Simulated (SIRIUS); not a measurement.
# GeSe under changes of volume

One of the cells (32.610 Å³/atom); the others are scaled copies at fixed shape and fractional positions:

```
Ge Se
1.0
     0.00000    3.19485    3.19485
     3.19485    0.00000    3.19485
     3.19485    3.19485    0.00000
Ge Se
1 1
Direct
  0.00000 0.00000 0.00000
  0.75000 0.75000 0.75000
```

The cell was built by a generator and needn't be a form met in nature.

- Program: SIRIUS 7.10.0
- Functional: PBE
- Potentials or basis: PseudoDojo 0.4.1 PBE standard (scalar relativistic)
- Cutoff: 1177 eV
- Density cutoff: 4707 eV
- k mesh: 7 × 7 × 7
- Occupations: fermi-dirac, width 0.05 eV
- Spin: no spin polarisation

| volume (Å³/atom) | energy over the lowest point (meV/atom) | pressure (GPa) | gap on the mesh (eV) |
| --- | --- | --- | --- |
| 30.052 | ? | ? | ? |
| 30.692 | 5.65 | 1.6 | 0.11 |
| 31.331 | 0.75 | 0.8 | 0.17 |
| 32.610 | 0.00 | -0.7 | 0.28 |
| 33.249 | 3.74 | -1.3 | 0.33 |
| 33.889 | 9.92 | -1.9 | 0.38 |

What does the run at 30.052 Å³/atom give?

Energy over the lowest point 13.83 meV/atom; pressure 2.4 GPa; gap on the mesh 0.05 eV.

Worked out: A Birch-Murnaghan fit of order 3 (a polynomial in V^(-2/3)) to the other rows has its minimum at 32.04 Å³/atom with B0 = V·E''(V) = 36 GPa and B' = 2.9. It gives 13.92 meV/atom at 30.052 Å³/atom, against the run's 13.83, and -dE/dV = 2.5 GPa, against 2.4.

Energies are extrapolated to zero smearing.

Caveats: an odd mesh through Γ misses points on the zone boundary, where band edges often lie. Spin-orbit coupling on Ge, Se is left out.

Timing: 6 timed runs behind this (PBE single point; inputs of 2 atoms) took 77 to 84 s of wall time each (median 81 s), on one thread of Arm Neoverse V1. The hosts were shared with other jobs.
